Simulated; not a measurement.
LaAu, DFT, PBE, all-electron LAPW, non-relativistic, on 2 threads of AMD EPYC 7R43 64-Core Processor (Zen 3) (shared host).

Command: `dft run input.yaml --threads 2 --pin off --max-ram 6144MiB --backend cpu --events-out ev --progress --plain --runs-dir out`

```yaml
crystal:
  lattice:
    - [2.0072679597, -5.7697342265, 0.0]
    - [2.0072679597, 5.7697342265, 0.0]
    - [0.0, 0.0, 4.8492339697]
  atoms:
    - { symbol: La, position: [0.8646428286, 0.1353571714, 0.75] }
    - { symbol: La, position: [0.1353571714, 0.8646428286, 0.25] }
    - { symbol: Au, position: [0.5875794183, 0.4124205817, 0.75] }
    - { symbol: Au, position: [0.4124205817, 0.5875794183, 0.25] }
kpoints:
  mp_grid: { grid: [10, 10, 8] }
  band_path:
    path:
      - [0.0, 0.0, 0.0]
      - [-0.5, 0.5, 0.0]
      - [-0.2802579218, 0.7197420782, 0.0]
      - [0.2802579218, 0.2802579218, 0.0]
      - [0.0, 0.0, 0.0]
      - [0.0, 0.0, 0.5]
      - [0.2802579218, 0.2802579218, 0.5]
      - [-0.2802579218, 0.7197420782, 0.5]
      - [-0.5, 0.5, 0.5]
    npoints: 8
scf:
  occupations: { method: fermi_dirac, width: 0.05 }
hamiltonian:
  xc: pbe
  pseudopotentials:
    kind: all_electron
    lapw: { basis_error: 0.0005 }
    relativity: none
output:
  forces: true
  stress: true
  eigenvalues: true
  populations: true
```

**Question.** How large is the problem that the program sets up?

**Answer.** 155 irreducible k-points, 827 plane waves at Γ, 75 bands.

**Question.** About how long does it take, and how much memory?

**Answer.** 3.3 min of wall time for 14 SCF iterations, with a peak of 1.8 GiB. Times on shared machines scatter by tens of per cent.
